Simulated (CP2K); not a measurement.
# How the settings of CP2K move a run on Ga$_{2}$SbAs

Simulated with CP2K 2026.2. This is a test of settings. The cell was built from a prototype and was relaxed with r2SCAN in plane waves (unnamed code). It may be hypothetical. All runs are without spin polarisation.

Space group P3m1 (No. 156), trigonal; a = 4.165 Å, c = 6.870 Å in the conventional setting, 25.81 Å³ an atom. As is surrounded by 4 Ga at 2.46–2.52 Å; Sb is surrounded by 4 Ga at 2.60–2.66 Å; Ga is surrounded by 1 As at 2.46 Å and 3 Sb at 2.60 Å; Ga is surrounded by 3 As at 2.52 Å and 1 Sb at 2.66 Å.

The base run uses PBE in the DZVP-MOLOPT-SR basis.

```
&GLOBAL
 PROJECT run
 RUN_TYPE ENERGY_FORCE
 PRINT_LEVEL LOW
&END GLOBAL
&FORCE_EVAL
 METHOD QS
 STRESS_TENSOR ANALYTICAL
 &DFT
  BASIS_SET_FILE_NAME BASIS_MOLOPT
  POTENTIAL_FILE_NAME GTH_POTENTIALS
  &QS
   EXTRAPOLATION USE_GUESS
  &END QS
  &MGRID
   CUTOFF 500
   REL_CUTOFF 50
  &END MGRID
  &XC
   &XC_FUNCTIONAL PBE
   &END XC_FUNCTIONAL
  &END XC
  &KPOINTS
   SCHEME MONKHORST-PACK 5 5 3
   SYMMETRY F
   FULL_GRID F
  &END KPOINTS
  &SCF
   ADDED_MOS 10
   EPS_SCF 1e-6
   MAX_SCF 80
   &DIAGONALIZATION
   &END DIAGONALIZATION
   &MIXING
    METHOD BROYDEN_MIXING
    ALPHA 0.3
   &END MIXING
   &SMEAR
    METHOD FERMI_DIRAC
    ELECTRONIC_TEMPERATURE [K] 232
   &END SMEAR
   &PRINT
    &ITERATION_INFO
    &END ITERATION_INFO
   &END PRINT
  &END SCF
  &PRINT
   &BAND_STRUCTURE
    FILE_NAME bands.bs
    ADDED_MOS 6
    &KPOINT_SET
     UNITS B_VECTOR
     SPECIAL_POINT 0.00000000 0.00000000 0.00000000
     NPOINTS 0
    &END KPOINT_SET
    &KPOINT_SET
     UNITS B_VECTOR
     SPECIAL_POINT 0.50000000 0.00000000 0.00000000
     NPOINTS 0
    &END KPOINT_SET
    &KPOINT_SET
     UNITS B_VECTOR
     SPECIAL_POINT 0.33333333 0.33333333 0.00000000
     NPOINTS 0
    &END KPOINT_SET
    &KPOINT_SET
     UNITS B_VECTOR
     SPECIAL_POINT 0.00000000 0.00000000 0.50000000
     NPOINTS 0
    &END KPOINT_SET
    &KPOINT_SET
     UNITS B_VECTOR
     SPECIAL_POINT 0.50000000 0.00000000 0.50000000
     NPOINTS 0
    &END KPOINT_SET
    &KPOINT_SET
     UNITS B_VECTOR
     SPECIAL_POINT 0.33333333 0.33333333 0.50000000
     NPOINTS 0
    &END KPOINT_SET
    &KPOINT_SET
     UNITS B_VECTOR
     SPECIAL_POINT 0.00000000 0.00000000 0.20000000
     NPOINTS 0
    &END KPOINT_SET
   &END BAND_STRUCTURE
  &END PRINT
 &END DFT
 &SUBSYS
  &CELL
   A 4.16544524 0.00000000 0.00000000
   B -2.08272262 3.60738140 0.00000000
   C -0.00000000 0.00000000 6.86978222
  &END CELL
  &COORD
   SCALED
   As 0.66666667 0.33333333 -0.00061280
   Sb 0.33333333 0.66666667 0.49858187
   Ga 0.66666667 0.33333333 0.64068159
   Ga 0.33333333 0.66666667 0.11134934
  &END COORD
  &KIND As
   BASIS_SET DZVP-MOLOPT-SR-GTH
   POTENTIAL GTH-PBE
  &END KIND
  &KIND Sb
   BASIS_SET DZVP-MOLOPT-SR-GTH
   POTENTIAL GTH-PBE
  &END KIND
  &KIND Ga
   BASIS_SET DZVP-MOLOPT-SR-GTH
   POTENTIAL GTH-PBE
  &END KIND
 &END SUBSYS
 &PRINT
  &STRESS_TENSOR
  &END STRESS_TENSOR
  &FORCES
  &END FORCES
 &END PRINT
&END FORCE_EVAL
```

Command: `cp2k.psmp -i run.inp`. It took 17 s on 2 threads of Arm Neoverse V2 (shared host), peak memory 0.4 GiB.

It converged with no gap (an overlap of 0.07 eV at the points read) and a pressure of 3.00 GPa (positive in compression). Pressures on CP2K's grid carry noise of some tenths of a GPa.

Each further run moved one setting: REL_CUTOFF (grid cutoff relative to the Gaussians, in Ry); XC_FUNCTIONAL (functional, with the PBE potentials kept); CUTOFF (density grid cutoff in Ry); ALPHA (mixing weight); ELECTRONIC_TEMPERATURE (smearing temperature in K). Changes are from the base run, which isn't itself converged in every setting; energies of another Hamiltonian, functional, basis or charge aren't compared, and those at a high electronic temperature are mostly its entropy term. CP2K's gap is over the listed points.

```json
{"setting": "REL_CUTOFF = 80", "how it ended": "converged", "gap change (eV)": "0.00", "energy change (meV/atom)": "0.0", "pressure change (GPa)": "0.00", "time (s)": "21"}
{"setting": "XC_FUNCTIONAL = BP", "how it ended": "converged", "gap change (eV)": "-0.02", "energy change (meV/atom)": "–", "pressure change (GPa)": "0.49", "time (s)": "17"}
{"setting": "CUTOFF = 200", "how it ended": "converged", "gap change (eV)": "0.00", "energy change (meV/atom)": "-230.4", "pressure change (GPa)": "2.88", "time (s)": "16"}
{"setting": "ALPHA = 0.05", "how it ended": "converged", "gap change (eV)": "0.00", "energy change (meV/atom)": "0.0", "pressure change (GPa)": "0.00", "time (s)": "42"}
{"setting": "CUTOFF = 280", "how it ended": "converged", "gap change (eV)": "-0.01", "energy change (meV/atom)": "-100.1", "pressure change (GPa)": "1.53", "time (s)": "16"}
{"setting": "ELECTRONIC_TEMPERATURE = 20000 (poor on purpose)", "how it ended": "converged", "gap change (eV)": "0.07", "energy change (meV/atom)": "-1827.5", "pressure change (GPa)": "11.20", "time (s)": "16"}
```

REL_CUTOFF = 80 changes nothing that matters here. ALPHA = 0.05 changes nothing that matters here.

No spin-orbit coupling is included; it can move band edges with weight on the heavy atoms by tenths of an eV.
